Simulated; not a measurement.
All numbers below come from an electronic-structure code, DFT PBE, scalar-relativistic, plane waves, PAW. Plane waves to 420 eV, a 4×4×4 mesh through Γ for the 16-atom cell and 0.02 eV Gaussian smearing; no spin polarisation.

Formation energies are uncorrected and count from the elements' standard states at the same level.

Question: Give a relaxed trial structure of an orthorhombic semiconductor that holds Te and 2 more elements, with a gap near 1.6 eV, a formation energy near −0.43 eV/atom and about 28 Å³ per atom, in a cell of 16 atoms. Its symmetry should be Pmn2_1 (No. 31).

Answer: BeZn3Te4, space group Pmn2_1 (No. 31). Be has 4 Te at 2.46–2.47 Å; Zn on a site of symmetry m is surrounded by 4 Te at 2.67–2.69 Å; Zn on a site of symmetry 1 has 4 Te at 2.66–2.67 Å; Te on a site of symmetry 1 has 1 Be at 2.47 Å and 3 Zn at 2.67–2.69 Å; 2 more sites not described.

```xyz
16
Lattice="8.5268 0.0000 0.0000 0.0000 7.3824 0.0000 0.0000 0.0000 7.0237" Properties=species:S:1:pos:R:3 pbc="T T T"
Be    4.2634    1.2482    3.5064
Be    0.0000    6.1342    7.0182
Zn    0.0000    1.1799    3.5143
Zn    6.4044    2.4414    0.0123
Zn    2.1225    2.4414    0.0123
Zn    4.2634    6.2025    0.0025
Zn    2.1410    4.9410    3.5241
Zn    6.3859    4.9410    3.5241
Te    2.2442    2.4054    2.6841
Te    6.2826    2.4054    2.6841
Te    0.0000    1.0692    6.1909
Te    4.2634    1.2720    5.9785
Te    6.5076    4.9770    6.1959
Te    2.0192    4.9770    6.1959
Te    0.0000    6.1104    2.4667
Te    4.2634    6.3132    2.6790
```

* Volume per atom: 27.63 Å³
* Density: 5.37 g/cm³
* Formation energy: −0.429 eV/atom
* Gap on the 4×4×4 mesh of the 16-atom cell: 1.61 eV

The structure comes from a proposed guess, relaxed at this level; another structure or a mixture of phases may lie lower. The answer needn't be unique; the calculation gave this one.

These runs have no spin–orbit coupling, which can matter for Te. Kohn–Sham gaps at this level usually fall short of measured ones. The missing spin–orbit coupling can work the other way here. The reference form of Te is held partly by dispersion forces, which this level lacks. A later test with randomly moved atoms came back to the same energy, though modes that don't fit the test's cell weren't probed.

Of two of the runs behind this (PBE cell relaxation; inputs of 16 atoms), the shorter took 2.1 min of wall time and the longer 8.7 min, on one thread of Intel Xeon 6975P-C (Granite Rapids). Launch command: `dft run input.yaml --threads 1 --pin off --max-ram 2560MiB --backend cpu --events-out ev --progress --plain --runs-dir out`. The hosts were shared, so the times are rough. The program was a development build.
